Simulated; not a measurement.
Input

```yaml
crystal:
  lattice:
    - [4.0103779911, 0.0, 0.0]
    - [-2.0051889956, 3.4730892191, 0.0]
    - [0.0, 0.0, 2.1647393985]
  atoms:
    - { symbol: Cr, position: [0.0, 1.0, 0.0] }
    - { symbol: Cr, position: [0.3333333333, 0.6666666667, 0.5] }
    - { symbol: Cr, position: [0.6666666667, 0.3333333333, 0.5] }
hamiltonian:
  xc: pbesol
  pseudopotentials:
    kind: paw
    paw:
      Cr: "pseudopotentials/Cr.paw"
basis:
  ecutwfc: 420
  fft_grid_basis: typed
kpoints:
  mp_grid: { grid: [10, 10, 16], shift: [0, 0, 0] }
magnetization:
  spin_polarized: false
scf:
  occupations: { method: fermi_dirac, width: 0.1 }
  lower_state_search: "off"
output:
  stress: true
```

Terminal output

```
Warning: the record states the generating functional pbe (its physics header spells it `PBE`), which answers neither for hamiltonian.xc's functional nor for the pbesol family's — results may be inconsistent (PPs are generated against a specific XC)
Engine: dft, x86_64-unknown-linux-gnu
Pseudopotentials: kind: paw
Pseudopotential: Cr, paw, valence charge 14, recommended cutoff 420 eV (normal) 
Functional definition: PBEsol
  exchange = pbesol_x
  correlation = pbesol_c
Crystal: 3 atoms, lattice volume = 30.151 Å³
Basis set: ecut = 420 eV, 607 PW (Γ)
Bands: 26, of which v1, the nominal top of the filled ones, is band 21 counted from 1 (20 counted from 0)
Symmetry: 24 space group operations
Space group: P6/mmm (ITA 191), of the structure as read, at distance tolerance 3.1e-5 Å
k-points: 126 of 1600
Non-local potential: Cr, projectors of the file, l = 0: 3, l = 1: 2, l = 2: 3, l = 3: 1
PAW form: soft (Blöchl's): semilocal exchange-correlation on the pseudo side does not see the compensation charge
PAW frozen core: Cr, regenerated for the run's functional, and the local potential with it (the file was generated under x = pbe(κ = 0.804, μ = 0.2195149727645171), c = pbe(β = 0.06672455060314922))
PAW one-centre angular grid: Cr, 590 points (default); XC on 64 Gauss nodes
Initial density: superposition of atomic densities (neutral atoms: chi_scale 0, normalization atom), corrected by the library's trained network
Initial wavefunctions: pseudopotential atomic-orbital guess
Functional: x = pbesol(κ = 0.804, μ = 0.12345679012345678), c = pbesol(β = 0.046)
SCF iter   1: F=—  HF=-10046.116277 eV  |F-HF|=—  |Δ(HF+E_count)|=         —  Δρ=2.58e-2  dr2=2.63e-1  ethr=1.77e-3  ⟨swp⟩=3.7  Hψ=10239  notcnv=0
SCF iter   2: F=—  HF=-10046.105776 eV  |F-HF|=—  |Δ(HF+E_count)|=   1.05e-2  Δρ=1.64e-2  dr2=1.22e-1  ethr=6.27e-4  ⟨swp⟩=2.0  Hψ=4706  notcnv=0
SCF iter   3: F=—  HF=-10046.100372 eV  |F-HF|=—  |Δ(HF+E_count)|=   5.40e-3  Δρ=4.96e-3  dr2=6.95e-3  ethr=2.90e-4  ⟨swp⟩=1.2  Hψ=3356  notcnv=0
SCF iter   4: F=—  HF=-10046.099043 eV  |F-HF|=—  |Δ(HF+E_count)|=   1.33e-3  Δρ=8.64e-4  dr2=1.67e-4  ethr=1.65e-5  ⟨swp⟩=2.3  Hψ=5104  notcnv=0
SCF iter   5: F=—  HF=-10046.099023 eV  |F-HF|=—  |Δ(HF+E_count)|=   2.02e-5  Δρ=1.89e-4  dr2=5.67e-6  ethr=3.98e-7  ⟨swp⟩=2.2  Hψ=4880  notcnv=0
SCF iter   6: F=—  HF=-10046.099033 eV  |F-HF|=—  |Δ(HF+E_count)|=   1.05e-5  Δρ=4.64e-5  dr2=3.29e-7  ethr=1.35e-8  ⟨swp⟩=2.0  Hψ=4423  notcnv=0
SCF iter   7: F=-10046.099033 eV  HF=-10046.099033 eV  |F-HF|=6.78e-9  |Δ(HF+E_count)|=   3.51e-7  Δρ=6.27e-6  dr2=7.18e-9  ethr=2.38e-10  ⟨swp⟩=4.0  Hψ=10226  notcnv=0
SCF 1 converged in 7 iterations: F = -10046.099033 eV  dr2 = 7.18e-9
SCF converged after 7 iterations
Free energy (F): -10046.099033 eV
Harris-Foulkes:  -10046.099033 eV  (|F-HF|=6.78e-9)
Internal energy: -10045.968879 eV  (E = F + TS)
E sigma→0 (E₀):  -10046.033956 eV
Entropy (-TS):   -0.130154 eV (-43.385 meV/atom)
Fermi energy:    22.557593 eV
--- Per-component energies (eV) ---
  E_band       = -297.266872
  E_kinetic    = 1047.844876
  E_local      = -3205.573884  (includes V_loc(G=0)·N_el)
  E_nonlocal   = 248.737852
  E_hartree    = 1440.672022
  E_xc         = -422.236668
  E_vxc        = -541.341156  (∫ρ·V_xc dr)
  E_paw        = -3508.181618  (= ΣΔE_a)
  E_vpaw       = -728.275105  (= ΣTr[D̂ρ^β])
  E_aug_tail   = 0.000968  (compensation charges beyond the density's cutoff)
  E_ewald      = -5647.712425
  E_core_change = 0.479999  (= ΣΔE_core)
  E_smearing   = -0.130154  (= −TS)
  E_closure    = 0.000000  (closes the sum)
  Σ components = -10046.099033   (vs F -10046.099033, Δ=0.00e0)
--- Stress (GPa, compression-positive) ---
       41.679740       0.000000       0.000000
        0.000000      41.679740       0.000000
        0.000000       0.000000      45.568194
  P = ⅓ Tr σ = 42.9759 GPa (429.759 kbar)
```

Launched by

```sh
dft run input.yaml --threads 2 --pin off --max-ram 5120MiB --backend cpu --events-out ev --progress --plain --runs-dir out
```

On 2 threads of Intel(R) Xeon(R) 6975P-C (Granite Rapids) (shared host) this took about 1.7 s of wall time and 3.1 s of CPU time.
